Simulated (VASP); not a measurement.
Write the native input for VASP 6.6.1 that does the following.

```
Task                               : single point
Functional                         : HSE06
Potentials or basis                : VASP PAW PBE potentials, release 64 (Sr_sv, Te)
Cutoff                             : 520 eV
k mesh                             : 4 × 4 × 4
Occupations                        : gaussian, width 0.01 eV
Spin                               : no spin polarisation
Dipole correction                  : no
Exchange at q = 0                  : truncated
Grid for exact exchange (PRECFOCK) : Normal
Screening parameter                : 0.2079 1/A
Further INCAR settings             : ALGO = Normal; EDIFF = 1e-07; NBANDS = 15
```

Crystal: SrTe.

```
CELL_PARAMETERS angstrom
0.00000 3.72483 3.72483
3.72483 0.00000 3.72483
3.72483 3.72483 0.00000
ATOMIC_POSITIONS crystal
Sr 0.00000 0.00000 0.00000
Te 0.25000 0.25000 0.25000
```

The cell was built by a generator and needn't be a form met in nature.

One way to write it, as run:

POSCAR

```
SrTe
1.0
    0.0000000000      3.7248317955      3.7248317955
    3.7248317955      0.0000000000      3.7248317955
    3.7248317955      3.7248317955      0.0000000000
Sr Te
1 1
Direct
    0.0000000000      0.0000000000      0.0000000000
    0.2500000000      0.2500000000      0.2500000000
```

INCAR.step1

```
SYSTEM = SrTe
PREC = Accurate ; ENCUT = 520
EDIFF = 1E-5 ; ISMEAR = 0
SIGMA = 0.01 ; LREAL = .False.
LASPH = .True. ; NELM = 100
ALGO = Normal ; ISIF = 2
LWAVE = .True. ; LCHARG = .False.
NBANDS = 15 ; GGA = PE
```

INCAR.step2

```
SYSTEM = SrTe
PREC = Accurate ; ENCUT = 520
EDIFF = 1E-7 ; ISMEAR = 0
SIGMA = 0.01 ; LREAL = .False.
LASPH = .True. ; NELM = 100
ALGO = Normal ; ISIF = 2
LWAVE = .False. ; LCHARG = .False.
GGA = PE ; LHFCALC = .True.
HFSCREEN = 0.2079 ; PRECFOCK = Normal
NBANDS = 15 ; ISTART = 1
```

KPOINTS

```
regular mesh
0
Gamma
  4 4 4
  0 0 0
```

Potentials or basis: VASP PAW PBE potentials, release 64 (Sr_sv, Te).

The run is started by

```console
$ cat potpaw_PBE.64/Sr_sv/POTCAR potpaw_PBE.64/Te/POTCAR > POTCAR
$ cp INCAR.step1 INCAR
$ mpirun -np 1 vasp_std > vasp.out
$ cp INCAR.step2 INCAR
$ mpirun -np 1 vasp_std > vasp.out
```

Results of the run:

```yaml
Pressure: 0.0 GPa
Band_gap_on_the_k_mesh: 3.53 eV, indirect (least direct gap 3.65 eV)
```

Caveat: the PAW data sets were made with another functional, which shifts forces and pressure a little; spin-orbit coupling is left out, which moves the levels of the heavy elements.

Run time: 12 min on 1 thread of Intel(R) Xeon(R) Platinum 8488C (Sapphire Rapids), with other jobs on the host, peak memory 0.35 GiB.
